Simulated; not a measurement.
This run works on a generated trial structure, not on a known crystal.

Input and command of a plane-wave DFT calculation:

```yaml
crystal:
  lattice:
    - [1.6828020127, 0.971566195, 12.7171314385]
    - [-1.6828020127, 0.971566195, 12.7171314385]
    - [0.0, -1.9431323901, 12.7171314385]
  atoms:
    - { symbol: Hf, position: [0.3933282895, 0.3933282895, 0.3933282895] }
    - { symbol: Hf, position: [0.6066717105, 0.6066717105, 0.6066717105] }
    - { symbol: Br, position: [0.7774044712, 0.7774044712, 0.7774044712] }
    - { symbol: Br, position: [0.2225955288, 0.2225955288, 0.2225955288] }
    - { symbol: Br, position: [0.0, 0.0, 0.0] }
basis:
  ecutwfc: 420
kpoints:
  mp_grid: { grid: [12, 12, 12] }
hamiltonian:
  xc: pbe
scf:
  occupations: { method: gaussian, width: 0.1 }
output:
  forces: true
  stress: true
  eigenvalues: true
relax:
  adjacent_minimum: "off"
  f_tol: 0.01
  max_steps: 80
  cell: { stress_tol: 0.05 }
```

```bash
dft run input.yaml --threads 1 --pin off --max-ram 2560MiB --backend cpu --events-out ev --progress --plain --runs-dir out
```

Processor: Intel(R) Xeon(R) 6975P-C (Granite Rapids), 1 thread, on a host shared with other jobs.

**Question.** How long does it run, and how much memory does it take?

**Answer.** About 4.7 min, peak memory 0.96 GiB. It solves 44 bands at 189 k points (after reduction by symmetry) with about 2521 plane waves (on the last cell), in 72 SCF iterations over 8 ionic steps.
